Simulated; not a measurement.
Trial structures of SiB₄W: starts and ends

All numbers below come from an electronic-structure code, DFT PBE, scalar-relativistic, plane waves, PAW. Settings: cutoff 420 eV, Γ-centred meshes spaced at most about 0.3 Å⁻¹, and about 0.25 Å⁻¹ or finer for metals (2π included), Gaussian smearing. No spin polarisation in the final relaxations.

Each guess was relaxed in cell and atoms at zero pressure, within the symmetry of its start. All energies are static (0 K, no zero-point motion). Coordination counts B or Si atoms around W (for each partner element, those within 1.25 times its shortest distance or 1.15 times the sum of covalent radii, where it is the nearest in units of that sum or under 1.3; a plus sign parts groups by distance over the sum of covalent radii).

| guess | made from | start group | V start (Å³/atom) | end group | V end (Å³/atom) | coordination at the end | gap on mesh (eV) | E over the lowest end (meV/atom) |
| --- | --- | --- | --- | --- | --- | --- | --- | --- |
| 1 | NaHoF4 type | P4/mmm | 8.8 | P4/mmm | 9.5 | W 8 | 0 | 173 |
| 2 | TiCrB4 type | P6/mmm | 9.0 | P6/mmm | 9.1 | W 12+2 | 0 | 0 |
| 3 | random cell | F-43m | 10.8 | ? | ? | ? | ? | ? |
| 4 | random cell | P6/mmm | 11.1 | P6/mmm | 9.8 | W 2+12 | 0 | 790 |
| 5 | random cell | P4/mmm | 11.0 | P4/mmm | 10.1 | W 10 | 0 | 655 |
| 6 | random cell | P4/mmm | 11.8 | P4/mmm | 14.0 | W 6 | 0 | 1263 |
| 7 | Be4AlCu type | F-43m | 10.4 | F-43m | 8.7 | W 16 | 0 | 425 |

Guess 3 as it starts:

Space group F-43m (No. 216). a = 6.378 Å, b = 6.378 Å, c = 6.378 Å, α = 90.00°, β = 90.00°, γ = 90.00°
```csv
atom,site,symmetry,x,y,z
Si,4c,-43m,0.2500,0.2500,0.2500
B,16e,.3m,0.0780,0.4220,0.5780
W,4d,-43m,0.2500,0.2500,0.7500
```

Q: Predict the end of this guess and its energy over the lowest end.

A: It ends in space group F-43m (No. 216), with a = 7.191 Å, 15.5 Å³/atom and no gap. It lies 0.99 eV/atom over the lowest end, above guess 4 and below guess 6. Counting B or Si atoms around W, this end has W 4 and the lowest (guess 2) has W 12+2. This end holds B–B units of three or more atoms (shortest 1.72 Å); the lowest (guess 2) holds B–B nets (shortest 1.73 Å).

```
CELL_PARAMETERS angstrom
0.00000 3.59533 3.59533
3.59533 0.00000 3.59533
3.59533 3.59533 0.00000
ATOMIC_POSITIONS crystal
Si 0.75000 0.75000 0.75000
B 0.74578 0.08474 0.08474
B 0.08474 0.74578 0.08474
B 0.08474 0.08474 0.74578
B 0.08474 0.08474 0.08474
W 0.25000 0.25000 0.25000
```

Formation energies are uncorrected and refer to the elements' standard structures at the same level.

Q: Is the lowest end bound against the elements?

A: No: its formation energy is +0.21 eV/atom. A positive value: parting into the elements would lower its energy.

Spin–orbit coupling, which can matter for W, is left out. The zero gap of F-43m at 8.7 Å³/atom may come from the functional, which often closes small gaps, or the cell may be a true semimetal. Cells relaxed within their symmetry can be saddle points. A lower structure may well exist outside this small set. Some structure types and database cells were kept out of the candidates from the start, so a known form may be missing.

Cost: 7 of the runs behind this (PBE cell relaxation; inputs of 6 atoms) needed 45 s to 2.3 min of wall time each (median 62 s), on one thread of Intel Xeon at 2.5 GHz (Skylake/Cascade Lake). Launch command: `dft run input.yaml --threads 1 --pin off --max-ram 2560MiB --backend cpu --events-out ev --progress --plain --runs-dir out`. The hosts were shared, and the program was a development build.
